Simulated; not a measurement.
The calculation used DFT PBE, scalar-relativistic, plane waves, PAW. Settings: cutoff 420 eV, Γ-centred meshes spaced at most about 0.3 Å⁻¹, and about 0.25 Å⁻¹ or finer for metals (2π included), Gaussian smearing. No spin polarisation.

These are static total energies at zero pressure.

Compare these two cells of Sn2GeTe4, each relaxed at this level.

A.

```
Sn Ge Te
1.0
     4.16171    0.00000    0.00000
    -2.08086    3.60415    0.00000
     0.00000    0.00000   14.97251
Sn Ge Te
2 1 4
Direct
  0.00000 0.00000 0.22374
  0.00000 0.00000 0.77626
  0.00000 0.00000 0.50000
  0.33333 0.66667 0.38903
  0.66667 0.33333 0.61098
  0.66667 0.33333 0.89184
  0.33333 0.66667 0.10816
```

B.

```
Sn Ge Te
1.0
    -3.78357    3.78357    4.26156
     3.78357   -3.78357    4.26156
     3.78357    3.78357   -4.26156
Sn Ge Te
2 1 4
Direct
  0.00000 0.50000 0.50000
  0.50000 0.00000 0.50000
  0.00000 0.00000 0.00000
  0.38473 0.38473 0.41065
  0.61527 0.02592 0.00000
  0.97408 0.97408 0.58935
  0.02592 0.61527 0.00000
```

Task: Which form is favoured at zero pressure, and by what margin per atom?

Result: A is lower, by 47 meV/atom. A has space group P-3m1 (No. 164), 32.1 Å³/atom and no gap on its mesh; B has space group I-42m (No. 121), 34.9 Å³/atom and no gap. Counting Ge or Te atoms around Sn (for each partner element, those within 1.25 times its shortest distance or 1.15 times the sum of covalent radii, where it is the nearest in units of that sum or under 1.3; a plus sign parts groups by distance over the sum of covalent radii), A has Sn 3+3 and B has Sn 4+4. In A, Sn is surrounded by 3 Te at 2.96 Å and 3 Te at 3.45 Å; Ge is surrounded by 6 Te at 2.92 Å; around Te on its first site lie 3 Ge at 2.92 Å and 3 Sn at 3.45 Å; 1 more site not described. In B, around Sn lie 4 Te at 3.12 Å, 2 Ge at 3.78 Å and 4 Te at 3.85 Å; Ge is surrounded by 4 Te at 2.68 Å; Te is surrounded by 1 Ge at 2.68 Å and 2 Sn at 3.12 Å. Both come from invented guesses. The lowest form computed isn't among them: it has space group R-3m (No. 166), 31.4 Å³/atom and lies 42 meV/atom below the best shown.

No dispersion correction is applied, so the spacing and binding between layers, chains or molecules are poorly described (P-3m1, I-42m), and this can change margins and order among such cells. These runs have no spin–orbit coupling, which can matter for Te. The zero gap of P-3m1, I-42m may come from the functional, which often closes small gaps. Cells relaxed within their symmetry can be saddle points. Some structure types and database cells were kept out of the candidates from the start, so a known form may be missing.
